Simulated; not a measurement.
Input and command of a calculation (plane waves; scalar-relativistic PAW potentials unless the input names others):

```yaml
crystal:
  lattice:
    - [5.661207825, 0.0, 0.0]
    - [0.0, 5.661207825, 0.0]
    - [0.0, 0.0, 3.8632905132]
  atoms:
    - { symbol: Ru, position: [0.0, 0.0, 0.0] }
    - { symbol: Ru, position: [0.5, 0.5, 0.5] }
    - { symbol: Se, position: [0.3075488364, 0.3075488364, 0.0] }
    - { symbol: Se, position: [0.1924511636, 0.8075488364, 0.5] }
    - { symbol: Se, position: [0.6924511636, 0.6924511636, 0.0] }
    - { symbol: Se, position: [0.8075488364, 0.1924511636, 0.5] }
basis:
  ecutwfc: 420
kpoints:
  mp_grid: { grid: [6, 6, 8] }
hamiltonian:
  xc: pbe
scf:
  occupations: { method: gaussian, width: 0.1 }
  algorithm: density_mixing
output:
  forces: true
  eigenvalues: true
  stress: true
```

```bash
dft run input.yaml --threads 1 --pin off --max-ram 2560MiB --backend cpu --events-out ev --progress --plain --runs-dir out
```

Abridged log:
```
Basis set: ecut = 420 eV, 2425 PW (Γ), exchange–correlation on 80×80×54 points (8 copies of the dense FFT grid, shifted against one another)
Bands: 58, of which v1, the nominal top of the filled ones, is band 48 counted from 1 (47 counted from 0)
Symmetry: 16 space group operations
k-points: 50 of 288
SCF iter   1: F=—  HF=-33634.560185 eV  |F-HF|=—  |Δ(HF+E_count)|=         —  Δρ=8.71e-3  dr2=1.55e-1  ethr=1.77e-3  ⟨swp⟩=5.7  Hψ=9877  notcnv=0  defer=14
SCF iter   2: F=—  HF=-33634.559677 eV  |F-HF|=—  |Δ(HF+E_count)|=   5.08e-4  Δρ=8.72e-3  dr2=1.51e-1  ethr=1.61e-4  ⟨swp⟩=2.0  Hψ=4568  notcnv=0  defer=201
SCF iter   3: F=—  HF=-33634.537122 eV  |F-HF|=—  |Δ(HF+E_count)|=   2.26e-2  Δρ=1.75e-3  dr2=5.51e-3  ethr=1.57e-4  ⟨swp⟩=2.0  Hψ=3685  notcnv=0  defer=201
SCF iter   4: F=—  HF=-33634.536524 eV  |F-HF|=—  |Δ(HF+E_count)|=   5.98e-4  Δρ=2.60e-4  dr2=8.22e-5  ethr=5.74e-6  ⟨swp⟩=2.0  Hψ=4536  notcnv=0  defer=182
SCF iter   5: F=—  HF=-33634.536624 eV  |F-HF|=—  |Δ(HF+E_count)|=   1.00e-4  Δρ=6.42e-5  dr2=3.88e-6  ethr=8.56e-8  ⟨swp⟩=2.0  Hψ=4626  notcnv=0  defer=182
SCF iter   6: F=—  HF=-33634.536629 eV  |F-HF|=—  |Δ(HF+E_count)|=   5.37e-6  Δρ=1.22e-5  dr2=1.07e-7  ethr=4.04e-9  ⟨swp⟩=2.0  Hψ=3707  notcnv=0  defer=182
SCF iter   7: F=-33634.536629 eV  HF=-33634.536629 eV  |F-HF|=1.69e-8  |Δ(HF+E_count)|=   2.47e-7  Δρ=3.22e-6  dr2=6.15e-9  ethr=1.04e-10  ⟨swp⟩=9.0  Hψ=11717  notcnv=0
SCF 1 converged in 7 iterations: F = -33634.536629 eV  dr2 = 6.15e-9
SCF converged after 7 iterations
Free energy (F): -33634.536629 eV
Harris-Foulkes:  -33634.536629 eV  (|F-HF|=1.69e-8)
Internal energy: -33634.525343 eV  (E = F + TS)
E sigma→0 (E₀):  -33634.530986 eV
Entropy (-TS):   -0.011286 eV (-1.881 meV/atom)
Fermi energy:    11.637086 eV
--- Forces (eV/Å), atoms counted from 1 ---
  atom   1  Ru     0.00000000     0.00000000     0.00000000
  atom   2  Ru     0.00000000     0.00000000     0.00000000
  atom   3  Se    -0.00522564    -0.00522564     0.00000000
  atom   4  Se     0.00522564    -0.00522564     0.00000000
  atom   5  Se     0.00522564     0.00522564     0.00000000
  atom   6  Se    -0.00522564     0.00522564     0.00000000
--- Stress (GPa, compression-positive) ---
       -0.012743       0.000000       0.000000
        0.000000      -0.012743       0.000000
        0.000000       0.000000       0.013119
  P = ⅓ Tr σ = -0.0041 GPa (-0.041 kbar)
```

Apart from outputs, empty bands and the relaxation, which only the reference makes, the input differs from a reference run on usual settings in scf.algorithm: not typed → "density_mixing"; kpoints.mp_grid.grid: [8, 8, 10] → [6, 6, 8]. The reference, at the same geometry, ended its own course with pressure 0.00 GPa, largest force 0.000 eV/Å, no gap on the mesh. This run converged in 7 SCF iterations with an energy at zero smearing 0.20 meV/atom below the reference's, pressure 0.00 GPa, largest force 0.007 eV/Å, no gap on the mesh. Its k mesh is looser than usual, yet energy, pressure and forces hardly moved.

The run took 19 s on 1 thread of Arm Neoverse V1, with other jobs on the host, peak memory 0.52 GiB.